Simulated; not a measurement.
## Surface calculation: CsCl AlRu (110), 3 layers

The slab is cut from the CsCl crystal, which needn't be the stable phase, as relaxed on PAW files (13.26 Å³/atom), with 16 Å of vacuum and a dipole correction:

```
CELL_PARAMETERS angstrom
2.98202 0.00000 0.00000
0.00000 4.21722 0.00000
0.00000 0.00000 20.21720
ATOMIC_POSITIONS crystal
Ru 0.75000 0.25000 0.39570
Al 0.25000 0.75000 0.39570
Ru 0.75000 0.75000 0.50000
Al 0.25000 0.25000 0.50000
Ru 0.75000 0.25000 0.60430
Al 0.25000 0.75000 0.60430
```

All numbers are r²SCAN results (scalar-relativistic) from the program, with a Γ-centred 14×10×1 k mesh, Fermi–Dirac smearing of 0.05 eV, no spin polarisation. Methods: LAPW: all electrons, basis error target 1 meV/atom; PAW: frozen-core files, cutoff 500 eV.

The bulk energy comes from a cell in the slab's orientation on a 14×10×10 mesh. The surface energy is (E(slab) − N·E(bulk))/2A at zero smearing, the mean of both faces; thin slabs carry quantum-size effects.

The PAW files were made under PBE. The cell is 1×1, so reconstructions are forbidden.

Question: As cut, the LAPW slab lies 3.797 eV above 6 atoms of bulk. What surface energy is that?

Answer: Over two faces of 12.58 Å² it is 151.0 meV/Å², and times 16.02 J/m² per eV/Å² that gives γ = 2.419 J/m².

```json
{"method": "LAPW", "γ as cut (J/m²)": "2.419", "γ relaxed (J/m²)": "2.410", "Φ as cut (eV)": "4.77", "Φ relaxed (eV)": "4.77"}
{"method": "PAW", "γ as cut (J/m²)": "2.420", "γ relaxed (J/m²)": "2.411", "Φ as cut (eV)": "4.76", "Φ relaxed (eV)": "4.77"}
```

Question: How do the spacings between the planes relax?

Answer: From the bottom face up: d12 -1.4 % of 2.109 Å, d23 -1.4 % of 2.109 Å. The outer plane rumples by 0.030 Å.

Question: A field of 0.1 V/Å is applied along the normal, atoms held. What follows?

Answer: LAPW finds an induced dipole of 0.0531 e·Å a cell (PAW 0.0532), that is 7.65 Å for 4πα over the area, against 4.19 Å between the outer atoms.

Question: A 3d core hole is made on one atom of each kind in every 1×1 cell (PAW hole dataset, neutral cell, valence without spin). What does it cost by layer?

Answer: layer 1 280.71 eV, layer 2 281.03 eV. Shifts between layers mean more than the absolute values, and a whole layer of holes screens otherwise than one hole.

Question: In the relaxed 1×1 cell, replace the outer, then the middle Ru by Rh, which changes a whole layer. What shift does this Z+1 picture give?

Answer: E(outer) − E(middle) = -0.23 eV by LAPW and -0.23 eV by PAW; a positive value puts the surface line at higher binding energy.

Timing: 13 timed runs behind this (inputs of 4 to 6 atoms) took 15 s to 7.8 min of wall time each (median 2.4 min), on 2 threads of Arm Neoverse V1. Launch command: `dft run input.yaml --threads 2 --pin off --max-ram 4096MiB --backend cpu --events-out ev --progress --plain --runs-dir out`. The hosts were shared with other jobs. The program was a development build.
